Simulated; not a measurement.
## PdTe (zincblende structure)

Level of theory: DFT, r²SCAN, scalar-relativistic, collinear spin; plane waves to 500 eV with PAW datasets, Γ-centred 10×10×10 mesh, 0.05 eV Gaussian smearing; PAW files: the program's generated set soft_2.

Space group F-43m (No. 216). a = 5.997 Å, b = 5.997 Å, c = 5.997 Å, α = 90.00°, β = 90.00°, γ = 90.00°
| atom | site | symmetry | x | y | z |
| --- | --- | --- | --- | --- | --- |
| Pd | 4a | -43m | 0.0000 | 0.0000 | 0.0000 |
| Te | 4d | -43m | 0.2500 | 0.2500 | 0.7500 |

The start was a prototype's sites filled with these elements. The Crystallography Open Database lists the compound in space group P63/mmc, so this is a trial structure.

Magnetic state: non-magnetic, site spin moments none.

The cell above was scaled in volume, its shape and atoms being fixed by the lattice's symmetry. Energies are counted from the cell above.

```csv
V (Å³/atom),ΔE (meV/atom),P from the stress (GPa)
25.882,11.11,3.42
26.421,2.69,1.61
26.960,0.00,0.01
27.499,2.41,-1.41
28.039,9.33,-2.67
28.847,27.05,-4.29
```

Problem. Do the energies and the pressures agree? Compare −ΔE/ΔV between neighbouring points (1 meV/Å³ = 0.1602 GPa) with the mean of their pressures.

Solution. 
| interval (Å³/atom) | −ΔE/ΔV (GPa) | mean P (GPa) |
| --- | --- | --- |
| 25.88 to 26.42 | 2.5 | 2.5 |
| 26.42 to 26.96 | 0.8 | 0.8 |
| 26.96 to 27.50 | -0.7 | -0.7 |
| 27.50 to 28.04 | -2.1 | -2.0 |
| 28.04 to 28.85 | -3.5 | -3.5 |
They differ by 0.03 GPa at most.

Problem. What do the two routes give for V0, B0 and B0′?

Solution. A third-order Birch–Murnaghan fit of the energies: V0 = 26.96 Å³/atom, B0 = 75 GPa, B0′ = 5.0. A polynomial of P in ln V, with B = −dP/d ln V at P = 0: V0 = 26.96 Å³/atom, B0 = 75 GPa, B0′ = 5.0.

B0·V0 = 75.5 GPa × 26.96 Å³ = 12.70 eV/atom sets the scale: near the minimum ΔE ≈ ½ B0 V0 x², with x = V/V0 − 1, and a pressure of 0.8 GPa squeezes the volume by about 1 %. At the ends of the curve: x = −4.0 % predicts 10.2 meV/atom and the run gives 11.1; x = +7.0 % predicts 31.0 meV/atom and the run gives 27.1. The lopsidedness is anharmonic: atoms resist being pushed together more than being pulled apart.

Scalar-relativistic only: spin–orbit splittings of the heavy atoms' levels are missing. The run is a metal.

Cost: 6 of the runs behind this (inputs of 2 atoms) needed 24 to 55 s of wall time each (median 27 s), on 2 threads of Arm Neoverse V2. Launch command: `dft run input.yaml --threads 2 --pin off --max-ram 2662MiB --backend cpu --events-out ev --progress --plain --runs-dir out`. The hosts were shared with other jobs. The program was a development build.
